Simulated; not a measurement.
Notes on Na$_{2}$SbO$_{3}$

```yaml
crystal:
  lattice:
    - [6.46409, 0.00000, 0.00000]
    - [3.23205, -5.64697, 0.00000]
    - [0.00000, 0.00000, -5.11090]
  atoms:
    - { symbol: O, position: [0.42100, 0.72600, 0.00000] }
    - { symbol: O, position: [0.57900, 0.27400, 0.50000] }
    - { symbol: O, position: [0.85300, 0.72600, 0.50000] }
    - { symbol: O, position: [0.14700, 0.27400, 0.00000] }
    - { symbol: Na, position: [0.50300, 0.66000, 0.44500] }
    - { symbol: Na, position: [0.49700, 0.34000, 0.94500] }
    - { symbol: Na, position: [0.83700, 0.66000, 0.94500] }
    - { symbol: Na, position: [0.16300, 0.34000, 0.44500] }
    - { symbol: Sb, position: [0.14000, 0.00000, 0.87500] }
    - { symbol: Sb, position: [0.86000, 0.00000, 0.37500] }
    - { symbol: O, position: [0.14000, 0.00000, 0.50000] }
    - { symbol: O, position: [0.86000, 0.00000, 0.00000] }
```

Level: r2SCAN, no spin polarisation; 500 eV; 6×6×7 Γ-centred mesh; fermi-dirac occupations (width 0.0232 eV); the program, fixed geometry.

**Stress.** The pressure is 8.0 GPa (compression positive), so with the atoms held at these fractions the cell would first expand; the forces are large, so a full relaxation may end otherwise. The principal stresses 1.9, 7.3, 14.8 GPa differ, so its shape would change too.
**Charges.** Bader charges in e: Na +0.87, Sb +2.40, O -1.39 to -1.35. In the mean Sb gives up most and O takes most.
**Forces.** The largest is on Sb10 (and as large on other atoms): 3.89 eV/Å, components (-3.06, 0.00, -2.39). It makes 54° with the line to a nearest neighbour, O2 at 1.92 Å.
**Electronic structure.** It is a metal, with about 0.47 states/eV a cell as the mean within 0.25 eV of the Fermi level, mostly O p (43 %) and Sb s (31 %).

Origin: a known structure type with other elements, at an estimated volume, so it need not be a known compound. Caveats: atoms or cell far from equilibrium.

Timing: the run behind this (12 atoms in its input) took 3.6 min on one thread (processor not recorded). The program was a development build.
